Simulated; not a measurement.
MgZnTe₂ as one 4-atom ordering (P-4m2) on the zincblende lattice at its r2SCAN geometry, run in a plane-wave code at 2 levels of theory. The calculation is spin-unpolarised, and the structure need not be a phase that has been made.

The r2SCAN input:
```yaml
crystal:
  lattice:
    - [4.4327149037, 0.0, 0.0]
    - [0.0, 4.4327149037, 0.0]
    - [0.0, 0.0, 6.3419944609]
  atoms:
    - { symbol: Mg, position: [0.0, 0.0, 0.0] }
    - { symbol: Te, position: [0.0, 0.5, 0.2649432007] }
    - { symbol: Zn, position: [0.5, 0.5, 0.5] }
    - { symbol: Te, position: [0.5, 0.0, 0.7350567993] }
kpoints:
  mp_grid: { grid: [6, 6, 4] }
  band_path:
    path:
      - [0.0, 0.0, 0.0]
      - [0.0, 0.5, 0.0]
      - [0.5, 0.5, 0.0]
      - [0.0, 0.0, 0.5]
      - [0.0, 0.5, 0.5]
      - [0.5, 0.5, 0.5]
    npoints: 1
hamiltonian:
  xc: r2scan
scf:
  occupations: { method: fixed }
  n_extra_bands: 5
output:
  forces: true
  stress: true
  eigenvalues: true
```

Main results, then, where recorded, the levels near the gap in eV from the Fermi energy (columns number the bands from 0), one row a point of the path (Γ, X, M, Z, R, A):
```
Crystal: 4 atoms, lattice volume = 124.614 Å³
Symmetry: 8 space group operations
Space group: P-4m2 (ITA 115)
```
```
Basis set: ecut = 500 eV, 3155 PW (Γ)
k-points: 30 of 144 (time reversal used)
SCF converged after 8 iterations
Free energy (F): -19244.899608 eV
Fermi energy:    5.268703 eV
--- Forces (eV/Å), atoms counted from 1 ---
  atom   1  Mg      0.00000      0.00000      0.00000
  atom   2  Te      0.00000      0.00000    -0.00449
  atom   3  Zn      0.00000      0.00000      0.00000
  atom   4  Te      0.00000      0.00000      0.00449
--- Stress (GPa, compression-positive) ---
       -0.011256       0.000000       0.000000
        0.000000      -0.011256       0.000000
        0.000000       0.000000      -0.004749
  P = ⅓ Tr σ = -0.0091 GPa (-0.091 kbar)
```
```tsv
band_22	band_23	band_24	band_25	band_26	band_27	band_28	band_29
-1.667	-1.667	-0.028	0.000	0.000	2.102	2.951	3.650
-2.900	-2.205	-1.876	-0.738	-0.596	3.603	4.851	5.982
-3.353	-1.773	-1.722	-1.722	-1.592	2.810	2.968	2.968
-1.976	-1.252	-1.252	-0.661	-0.661	3.244	3.866	4.338
-3.839	-0.745	-0.692	-0.610	-0.577	2.331	3.718	5.528
-2.964	-2.407	-2.316	-2.024	-2.024	4.951	4.951	5.089
```

The r2SCAN gap is direct at Γ: 2.10 eV.

Question: Another run on the same cell gave
```
Basis set: ecut = 420 eV, 2461 PW (Γ)
k-points: 18 of 64 (time reversal used)
hybrid outer 1: dexx = +2.286e-2 eV, tail = 1.80e-4 eV
hybrid outer 2: dexx = +2.319e-6 eV, tail = 5.91e-8 eV, Δε = 4.03e-3 eV, ΔF = 1.44e-3 eV/Å
hybrid SCF converged: 2 outer / 12 inner (+3 warm-up)
Free energy (F): -19213.431440 eV
Fermi energy:    4.652160 eV
--- Forces (eV/Å), atoms counted from 1 ---
  atom   1  Mg      0.00000      0.00000      0.00000
  atom   2  Te      0.00000      0.00000    -0.06100
  atom   3  Zn      0.00000      0.00000      0.00000
  atom   4  Te      0.00000      0.00000      0.06100
--- Stress (GPa, compression-positive) ---
        0.348914       0.000000       0.000000
        0.000000       0.348914       0.000000
        0.000000       0.000000       0.110574
  P = ⅓ Tr σ = 0.2695 GPa (2.695 kbar)
```
```tsv
band_22	band_23	band_24	band_25	band_26	band_27	band_28	band_29
-1.783	-1.783	-0.009	0.000	0.000	3.135	3.989	4.624
-3.190	-2.370	-2.023	-0.778	-0.649	4.816	5.886	7.072
-3.719	-1.870	-1.824	-1.824	-1.713	3.952	3.990	3.990
-2.209	-1.326	-1.326	-0.724	-0.724	4.457	4.952	5.370
-4.185	-0.780	-0.731	-0.639	-0.627	3.436	4.636	6.709
-3.271	-2.564	-2.537	-2.147	-2.147	6.062	6.062	6.443
```
Which level of theory and mesh gave it?

Answer: It is PBE0, judged by the exchange loop and the size of the gap (a near hybrid could fit too), on 4×4×4; the blocks that differ from the first input, but for the band path:
```yaml
kpoints:
  mp_grid: { grid: [4, 4, 4] }
hamiltonian:
  xc: pbe0
```
The PBE0 gap is direct at Γ: 3.14 eV. The mean stress, +0.3 GPa, is small, and the program warns that its thresholds are loose for a hybrid's stress.

Small level splittings and stresses of the hybrids carry the error of their coarser meshes.

Totals of different functionals can't be compared.

Spin-orbit coupling is left out, which matters wherever the heavy atoms make up the band edges.

The meshes of the hybrids are coarse, so their gaps aren't converged to the digits shown.

Wall time of the runs with 4 atoms in the input: PBE band structure, 15 s; r2SCAN single point, 18 s; PBE relaxation, 30 s; r2SCAN relaxation, 65 s; PBE0 single point, 2.4 min. They ran on 2 threads of Arm Neoverse V1. Launch command: `dft run input.yaml --threads 2 --pin off --max-ram 2211MiB --backend cpu --events-out ev --progress --plain --runs-dir out`. Each time covers all that its run computed. The hosts were shared with other jobs. The program was a development build.
